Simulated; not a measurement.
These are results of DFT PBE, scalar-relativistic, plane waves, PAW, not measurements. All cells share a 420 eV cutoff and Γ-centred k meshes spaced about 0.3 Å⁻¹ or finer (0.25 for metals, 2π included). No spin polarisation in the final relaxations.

These are static total energies at zero pressure. All come from trial cells, and lower structures may exist.

Question: Order these relaxed structures of SnBi2O4 by energy, lowest first, with the energy over the lowest of them.
A.

```cif
data_structure
_symmetry_space_group_name_H-M 'Fd-3m:1'
_symmetry_Int_Tables_number 227
_cell_length_a 10.1110
_cell_length_b 10.1110
_cell_length_c 10.1110
_cell_angle_alpha 90.000
_cell_angle_beta 90.000
_cell_angle_gamma 90.000
_cell_volume 1033.66
loop_
_atom_site_label
_atom_site_type_symbol
_atom_site_symmetry_multiplicity
_atom_site_Wyckoff_symbol
_atom_site_fract_x
_atom_site_fract_y
_atom_site_fract_z
_atom_site_occupancy
Sn1 Sn 8 a 0.50000 0.00000 0.50000 1
Bi1 Bi 16 d 0.12500 0.62500 0.12500 1
O1 O 32 e 0.86600 0.13400 0.13400 1
```

B.

```cif
data_structure
_symmetry_space_group_name_H-M 'Pbam'
_symmetry_Int_Tables_number 55
_cell_length_a 6.7237
_cell_length_b 9.8746
_cell_length_c 3.2674
_cell_angle_alpha 90.000
_cell_angle_beta 90.000
_cell_angle_gamma 90.000
_cell_volume 216.94
loop_
_atom_site_label
_atom_site_type_symbol
_atom_site_symmetry_multiplicity
_atom_site_Wyckoff_symbol
_atom_site_fract_x
_atom_site_fract_y
_atom_site_fract_z
_atom_site_occupancy
Sn1 Sn 2 a 0.50000 0.50000 0.00000 1
Bi1 Bi 4 h 0.49764 0.16905 0.50000 1
O1 O 4 g 0.67182 0.67617 0.00000 1
O2 O 4 h 0.66185 0.41228 0.50000 1
```

C.

```cif
data_structure
_symmetry_space_group_name_H-M 'R-3m:H'
_symmetry_Int_Tables_number 166
_cell_length_a 3.6512
_cell_length_b 3.6512
_cell_length_c 34.4533
_cell_angle_alpha 90.000
_cell_angle_beta 90.000
_cell_angle_gamma 120.000
_cell_volume 397.77
loop_
_atom_site_label
_atom_site_type_symbol
_atom_site_symmetry_multiplicity
_atom_site_Wyckoff_symbol
_atom_site_fract_x
_atom_site_fract_y
_atom_site_fract_z
_atom_site_occupancy
Sn1 Sn 3 a 0.00000 0.00000 0.00000 1
Bi1 Bi 6 c 0.66667 0.33333 0.91053 1
O1 O 6 c 0.00000 0.00000 0.88483 1
O2 O 6 c 0.00000 0.00000 0.70845 1
```

Answer: B (0 meV/atom), A (11 meV/atom), C (124 meV/atom). Forms: B Pbam; A spinel type, Fd-3m; C R-3m. Counting O atoms around Bi and Sn (those within 1.25 times the shortest such distance or 1.15 times the sum of covalent radii; a plus sign parts nearer from farther groups; the shortest distance is added where it is long for a bond): B has Sn 6, Bi 6; A has Sn 4, Bi 6; C has Sn 6 from 2.6 Å, Bi 3+3.

For metals, differences of a few meV/atom aren't resolved. No dispersion correction is applied, so the spacing and binding between layers, chains or molecules are poorly described (R-3m), and this can change margins and order among such cells. Spin–orbit coupling, which can matter for Bi, is left out. Cells relaxed within their symmetry can be saddle points. Some types were kept out of the candidates beforehand, so the set may lack a known form.

Timing: 6 of the runs behind this (PBE cell relaxation; inputs of 7 to 14 atoms) took 42 s to 34 min of wall time each (median 3.2 min), on one thread of Intel Xeon at 2.5 GHz (Skylake/Cascade Lake). Launch command: `dft run input.yaml --threads 1 --pin off --max-ram 2560MiB --backend cpu --events-out ev --progress --plain --runs-dir out`. The hosts were shared, so the times are rough. The program was a development build.
